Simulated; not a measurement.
**Core-level photoemission: O 1s in several solids**

Each value is a total-energy difference between the cell with one core hole and the ground state (ΔSCF; PBE, plane waves and PAW), counted from the top of the valence band and corrected for the hole's periodic images, with the calculated ε∞. At most two sites a compound are shown, and values that the program doubts for the size of the cell are left out.

**Question.** Rank these compounds by the O 1s binding energy, lowest first.
A. Li2SnH10O8 (P2_1/c, COD): 1 H at 0.99 Å, 1 Li at 1.95 Å, 1 Sn at 2.11 Å; also 1 H at 1.61 Å
B. HPbIO (Pnma, COD): 1 H at 0.98 Å; also 3 Pb at 2.41–2.49 Å
C. Li8PbO6 (R-3, COD): 5 Li at 1.87–2.12 Å, 1 Pb at 2.21 Å
D. ZrO2 (Pca2_1, COD): 4 Zr at 2.13–2.26 Å
E. SrN2O6 (Pa-3, COD): 1 N at 1.26 Å; also 2 Sr at 2.72–2.85 Å
F. PdSe2O5 (C2/c, COD): 1 Se at 1.70 Å, 1 Pd at 2.03 Å, angle 126°

**Answer.** C (526.9 eV), D (527.4 eV), A (528.2 eV), B (528.6 eV), F (529.4 eV), E (530.0 eV).

Absolute PBE values can be off by an eV or more; differences between compounds also hold the place of each band edge. Multiplets and satellites aren't calculated.

Cost: 6 timed runs behind this (inputs of 24 to 42 atoms) needed 2.3 to 18 min of wall time each (median 8.4 min), on 1 to 4 threads of various Arm Neoverse and Intel Xeon processors (where recorded). Some hosts were shared, so the times are rough. The program was a development build.
